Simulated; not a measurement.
Input, command and steps of a relaxation.

```yaml
crystal:
  lattice:
    - [3.7854457606, 0.0, 0.0]
    - [0.0, 3.7854457606, 0.0]
    - [0.0, 0.0, 3.7854457606]
  atoms:
    - { symbol: V, position: [0.0, 0.5, 0.5], spin: 0.22 }
    - { symbol: V, position: [0.5, 0.0, 0.5], spin: 0.22 }
    - { symbol: V, position: [0.5, 0.5, 0.0], spin: 0.22 }
    - { symbol: Ir, position: [0.0, 0.0, 0.0] }
basis:
  ecutwfc: 420
kpoints:
  mp_grid: { grid: [4, 4, 4] }
hamiltonian:
  xc: pbe
scf:
  occupations: { method: gaussian, width: 0.1 }
  lower_state_search: "off"
output:
  forces: true
  stress: true
  eigenvalues: true
  populations: true
magnetization:
  spin_polarized: true
relax:
  adjacent_minimum: "off"
  f_tol: 0.04
  max_steps: 70
  cell: { stress_tol: 0.4 }
```

```bash
dft run input.yaml --threads 1 --pin off --max-ram 2560MiB --backend cpu --events-out ev --progress --plain --runs-dir out
```

Level of theory: DFT PBE, scalar-relativistic, plane waves, PAW.

Of 4 frames 4 are shown, positions in Å and forces in eV/Å; the SCF threshold varies from step to step. Steps run on the plane waves of an earlier cell, with a Pulay correction in the pressure. The basis is chosen afresh for the last frame, the zero of the energies, and at times for earlier ones too; energy and pressure step there, also at an unchanged geometry.

```xyz
4
Lattice="3.7854 0.0000 0.0000 0.0000 3.7854 0.0000 0.0000 0.0000 3.7854" Properties=species:S:1:pos:R:3:forces:R:3 pbc="T T T" step=1 free_energy_over_end_meV_per_atom=7.05 pressure_GPa=6.35
V     0.0000    1.8927    1.8927    0.0000    0.0000    0.0000
V     1.8927    0.0000    1.8927    0.0000    0.0000    0.0000
V     1.8927    1.8927    0.0000    0.0000    0.0000    0.0000
Ir    0.0000    0.0000    0.0000    0.0000    0.0000    0.0000
4
Lattice="3.8375 0.0000 0.0000 0.0000 3.8375 0.0000 0.0000 0.0000 3.8375" Properties=species:S:1:pos:R:3:forces:R:3 pbc="T T T" step=2 free_energy_over_end_meV_per_atom=2.50 pressure_GPa=-3.28
V     0.0000    1.9188    1.9188    0.0000    0.0000    0.0000
V     1.9188    0.0000    1.9188    0.0000    0.0000    0.0000
V     1.9188    1.9188    0.0000    0.0000    0.0000    0.0000
Ir    0.0000    0.0000    0.0000    0.0000    0.0000    0.0000
4
Lattice="3.8195 0.0000 0.0000 0.0000 3.8195 0.0000 0.0000 0.0000 3.8195" Properties=species:S:1:pos:R:3:forces:R:3 pbc="T T T" step=3 free_energy_over_end_meV_per_atom=0.23 pressure_GPa=-0.17
V     0.0000    1.9097    1.9097    0.0000    0.0000    0.0000
V     1.9097    0.0000    1.9097    0.0000    0.0000    0.0000
V     1.9097    1.9097    0.0000    0.0000    0.0000    0.0000
Ir    0.0000    0.0000    0.0000    0.0000    0.0000    0.0000
4
Lattice="3.8195 0.0000 0.0000 0.0000 3.8195 0.0000 0.0000 0.0000 3.8195" Properties=species:S:1:pos:R:3:forces:R:3 pbc="T T T" step=4 free_energy_over_end_meV_per_atom=0.00 pressure_GPa=-0.17
V     0.0000    1.9097    1.9097    0.0000    0.0000    0.0000
V     1.9097    0.0000    1.9097    0.0000    0.0000    0.0000
V     1.9097    1.9097    0.0000    0.0000    0.0000    0.0000
Ir    0.0000    0.0000    0.0000    0.0000    0.0000    0.0000
```

The start puts this composition into another compound's structure type, which needn't suit it. At the end the space group is Pm-3m (tolerance 0.05 Å).

Time: 19 s on 1 thread of Arm Neoverse V2 (shared host), peak memory 0.32 GiB.

The k mesh is coarse. Spin-orbit coupling is left out, which matters for the bands of heavy elements.